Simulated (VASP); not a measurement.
A run of VASP 6.6.1 is set up as follows.

The input INCAR:

```
SYSTEM = GaPH
ALGO = Fast ; DIPOL = 0.5 0.5 0.303
EDIFF = 1E-6 ; ENCUT = 520
GGA = PE ; IDIPOL = 3
ISIF = 2 ; ISMEAR = 0
ISPIN = 2 ; IVDW = 12
LASPH = .True. ; LCHARG = .True.
LDIPOL = .True. ; LELF = .True.
LORBIT = 11 ; LREAL = .False.
LVACPOTAV = .True. ; LVHAR = .True.
LWAVE = .False. ; MAGMOM = 0 0 1
NBANDS = 20 ; NELM = 150
PREC = Accurate ; SIGMA = 0.05
```

The input KPOINTS:

```
k-points
0
Gamma
  9 9 1
  0 0 0
```

POSCAR

```
GaPH
1.0
    3.8810983029      0.0000000000      0.0000000000
   -1.9405491515      3.3611297249      0.0000000000
    0.0000000000      0.0000000000     17.3954031429
Ga P H
1 1 1
Direct
    0.3333333333      0.6666666667      0.2526761298
    0.6666666667      0.3333333333      0.2299458062
    0.6666666667      0.8333333333      0.4251354845
```

Potentials or basis: VASP PAW PBE potentials, release 64 (Ga_d, P, H).

The run is started by

```bash
$ cat potpaw_PBE.64/Ga_d/POTCAR potpaw_PBE.64/P/POTCAR potpaw_PBE.64/H/POTCAR > POTCAR
$ mpirun -np 1 vasp_std > vasp.out
```

**Question.** Estimate the site moments.

**Answer.** Ga -0.00; P +0.02; H +0.37 μB.

**Question.** Predict the net moment.

**Answer.** 1.00 μB per cell.

Forces in eV/Å, atoms in the order of the input:
```
Ga   0.012  0.007  0.080
P    0.001  0.000 -0.008
H   -0.013 -0.007 -0.072
```

Cost: the PBE+D3(BJ) single point behind this (3 atoms in its input) needed 4.8 min of wall time on one MPI rank of AMD EPYC 9R45 (Zen 5). The host was shared with other jobs, which can slow a run.
